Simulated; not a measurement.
## Two states of TiSe

```
Se Ti
1.0
     1.80569    3.12950   -0.02558
    -1.81285    3.13363    0.00819
    -0.05663   -0.01684    6.07006
Se Ti
2 2
Cartesian
  1.7189 3.0659 5.9321
  -1.7395 3.0558 3.0777
  0.0517 2.0467 1.5114
  -0.1370 4.0826 4.5729
```

Method: r2SCAN; PAW, plane waves to 500 eV, 6×6×3 (shifted by 0.5, 0, 0.5 steps) mesh, fermi-dirac occupations (width 0.1 eV), atoms fixed.

State A: no moments (no spin polarisation). State B: Ti3 up, Ti4 up (collinear spin).

Question: Which state is lower, and how do they differ?

Answer: State B is lower by 6.0 meV an atom at zero smearing; in free energy at this smearing B lies -3.7 meV an atom from A. So small a gap isn't resolved on this mesh where a state is a metal.

| state | free energy (meV/atom) | largest moment in a small sphere (μB) | net moment (μB/cell) | gap on mesh (eV) | pressure (GPa) | largest force (eV/Å) |
| --- | --- | --- | --- | --- | --- | --- |
| A | 3.7 | 0.00 | 0.00 | metal | 7.2 | 1.88 |
| B | 0.0 | 0.70 | 1.28 | metal | 8.4 | 1.76 |

Origin: a strained cell with displaced atoms, so it need not be a known compound. Caveats: the k mesh is coarse if the cell is a metal; atoms or cell far from equilibrium.

Run times: of two timed runs behind this (inputs of 4 atoms), the shorter took 1.7 min of wall time and the longer 3 min, on one thread (processor not recorded). The program was a development build.
